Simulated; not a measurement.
All numbers below come from an electronic-structure code, DFT PBE, scalar-relativistic, plane waves, PAW, and for the lanthanide a 4f-in-core norm-conserving potential. Cutoff 690 eV, Γ-centred meshes of about 0.25 Å⁻¹ or finer for metals and 0.3 Å⁻¹ for insulators (2π included), Gaussian smearing. Collinear spin where magnetic atoms keep a moment.

Temperature and zero-point effects are left out.

Two relaxed structures of SmVN2:

A. (ferromagnetic moments up to 0.3 μB)

Space group P6_3/mmc (No. 194). a = 3.163 Å, b = 3.163 Å, c = 10.768 Å, α = 90.00°, β = 90.00°, γ = 120.00°
| atom | site | symmetry | x | y | z |
| --- | --- | --- | --- | --- | --- |
| Sm | 2d | -6m2 | 0.6667 | 0.3333 | 0.2500 |
| V | 2a | -3m. | 0.0000 | 0.0000 | 0.0000 |
| N | 4f | 3m. | 0.3333 | 0.6667 | 0.1008 |

B. (ferromagnetic moments up to 0.5 μB)

Space group P-3m1 (No. 164). a = 3.111 Å, b = 3.111 Å, c = 5.736 Å, α = 90.00°, β = 90.00°, γ = 120.00°
```
atom  site  symmetry       x       y       z
  Sm    1b      -3m. 0.0000  0.0000  0.5000
   V    1a      -3m. 0.0000  0.0000  0.0000
   N    2d       3m. 0.3333  0.6667  0.8058
```

Question: Which would you expect to be lower, and how large is the difference?

Answer: A is lower, by 279 meV/atom. A has space group P6_3/mmc (No. 194), 11.7 Å³/atom and no gap on its mesh; B has space group P-3m1 (No. 164), 12.0 Å³/atom and no gap. Counting N atoms around Sm and V (those within 1.25 times the shortest such distance or 1.15 times the sum of covalent radii), A and B both have Sm 6, V 6. Both come from trial cells of a structure search, whose lowest cell (Amm2, 12.8 Å³/atom) lies 152 meV/atom below the lower of the two.

The magnetic state reached may not be the lowest. Cells relaxed within their symmetry can be saddle points. Some candidate types were left out of the draw beforehand, so a known form may be missing.

The lanthanide is trivalent by construction, without f bands, f moments or other valences.

Timing: 3 of the runs behind this (PBE cell relaxation; inputs of 4 to 8 atoms) took 7.1 to 15 min of wall time each, on one thread of Intel Xeon at 2.5 GHz (Skylake/Cascade Lake). Launch command: `dft run input.yaml --threads 1 --pin off --max-ram 2816MiB --backend cpu --events-out ev --progress --plain --runs-dir out`. The hosts were shared with other jobs. The program was a development build.
